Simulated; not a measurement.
Relaxed sheet of Ti2NCl2 (a trial structure of the M2XT2 fcc type), cell area A = 8.872 Å²:

```
Ti N Cl
1.0
     3.20072    0.00000    0.00000
    -1.60036    2.77190    0.00000
     0.00000    0.00000   35.77061
Ti N Cl
2 1 2
Cartesian
  0.0000 1.8479 18.0166
  1.6004 0.9240 15.9834
  0.0000 0.0000 17.0000
  1.6004 0.9240 19.6956
  0.0000 1.8479 14.3044
```

All numbers below come from DFT PBE+D3(BJ), scalar-relativistic, plane waves, PAW. Cutoff 420 eV; k points 12×12×1 on the computed 5-atom cell (Γ-centred); Gaussian smearing, width 0.10 eV; no spin polarisation. The sheet is isolated along c (Coulomb cut-off).

Under biaxial strain, atoms relaxed, stress positive in compression; ΔE is the free energy at this smearing, of which the stress is the derivative:

```
strain (%)  σxx (N/m)  σyy (N/m)  ΔE (meV/cell) thickness (Å)
        -2      5.059      5.059          53.93          5.464
        +2     -4.362     -4.362          50.45          5.322
```

Task: Which in-plane elastic constants follow from the stresses?

Result: With εxx = εyy = ε the tension along x is (C11 + C12)ε. The central difference gives C11 + C12 = (5.059 − (-4.362))/0.04 = 235.5 N/m and C22 + C12 = 235.5 N/m. The layer modulus for a change of area, (C11 + C22 + 2C12)/4, is 117.8 N/m.

Task: Do the energies agree?

Result: The second difference [ΔE(−ε) + ΔE(+ε)]/(A·ε²) = (53.93 + 50.45) meV/(8.872 Å² × 0.0004) × 16.02 N/m per eV/Å² = 471.2 N/m should equal C11 + C22 + 2C12 = 471.0 N/m; they differ by 0.0 %, so the two routes agree. The stress in compression and in tension differ in size because of the third-order constants.

Task: The unstrained thickness between the outer atoms is 5.391 Å. How does it respond?

Result: d ln t/dε = (5.322 − 5.464)/(5.391 × 0.04) = -0.66: the sheet thins as it is stretched, as its bonds turn towards the plane.

Spin polarisation was left out, and a magnetic state may lie lower.

The sheet resists equal biaxial strain in both directions, but more strongly in compression than in tension. This is the usual anharmonicity of bonds, whose repulsive wall is steeper than their attractive side. The layer modulus of 117.8 N/m probably owes most to the Ti–N core, where N 2p–Ti 3d covalency adds to strong ionic attraction, while the singly charged chloride layers should contribute less.

Bond rotation alone doesn't account for the change in thickness. With the given coordinates, rigid Ti–N and Ti–Cl bonds would make the sheet thin much faster than the computed ratio of -0.66. The bonds must therefore also lengthen under tension, and this stretching, together with changes in bond angle, stores the elastic energy. The equal stresses along x and y follow from the hexagonal symmetry and are no separate test of isotropy. Because only the sum C11 + C12 is fixed, the in-plane Young's modulus, Poisson ratio and shear stiffness remain open, and with them elastic stability against shear.

Wall times with 5 atoms in the input, where recorded: PBE+D3(BJ) relaxation (5 runs), 21 to 31 s each on 2 threads (processor not recorded); PBE+D3(BJ) cell relaxation, 39 s on 4 threads of Arm Neoverse N1. Launch command of the longest: `dft run input.yaml --threads 4 --pin off --max-ram 10240MiB --backend cpu --events-out ev --progress --plain --runs-dir out`. Each time covers all that its run computed. Some hosts were shared, so the times are rough. The program was a development build.
